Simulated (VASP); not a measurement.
Input of a VASP 6.6.1 run:

INCAR

```
PREC = Accurate
ENCUT = 520
EDIFF = 1E-7
ISMEAR = 1
SIGMA = 0.1
LREAL = False
LASPH = True
NELM = 80
ALGO = Normal
ISIF = 2
LWAVE = False
LCHARG = True
LDIPOL = True
IDIPOL = 3
DIPOL = 0.5 0.5 0.500
GGA = CA
LVHAR = True
LVACPOTAV = True
KPAR = 4
```

KPOINTS

```
Automatic mesh
0
Gamma
  13 13 1
```

File POSCAR:

```
NbN                                     
1.0
    3.0797753300      0.0000000000      0.0000000000
    0.0000000000      3.0797753300      0.0000000000
    0.0000000000      0.0000000000     24.8886500000
  Nb              N             
     6     6
Direct
     0.0000000000000000    0.0000000000000000    0.2857099423170498
     0.5000000000000000    0.5000000000000000    0.3643381003551205
     0.0000000000000000    0.0000000000000000    0.4601065389307067
     0.5000000000000000    0.5000000000000000    0.5398934610692933
     0.0000000000000000    0.0000000000000000    0.6356618996448795
     0.5000000000000000    0.5000000000000000    0.7142900576829506
     0.5000000000000000    0.5000000000000000    0.2732287907538353
     0.0000000000000000    0.0000000000000000    0.3696746433893533
     0.5000000000000000    0.5000000000000000    0.4522535685120582
     0.0000000000000000    0.0000000000000000    0.5477464314879417
     0.5000000000000000    0.5000000000000000    0.6303253566106466
     0.0000000000000000    0.0000000000000000    0.7267712092461649
```

Potentials or basis: VASP PAW LDA potentials, release 64 (Nb_sv, N).

Command:

```console
$ cat potpaw_LDA.64/Nb_sv/POTCAR potpaw_LDA.64/N/POTCAR > POTCAR
$ mpirun -np 4 vasp_std > vasp.out
```

(1) Estimate the work function of the upper face.

(2) What does it give for the work function of the lower face?

(3) Estimate the band gap on the k mesh.

## Answers

(1) 3.46 eV.

(2) 3.46 eV.

(3) none (metal or under the smearing width).

Timing: the VASP run behind this took 2 min on 4 MPI ranks of Intel Xeon 6975P-C (Granite Rapids). The host was shared, so the time is rough.
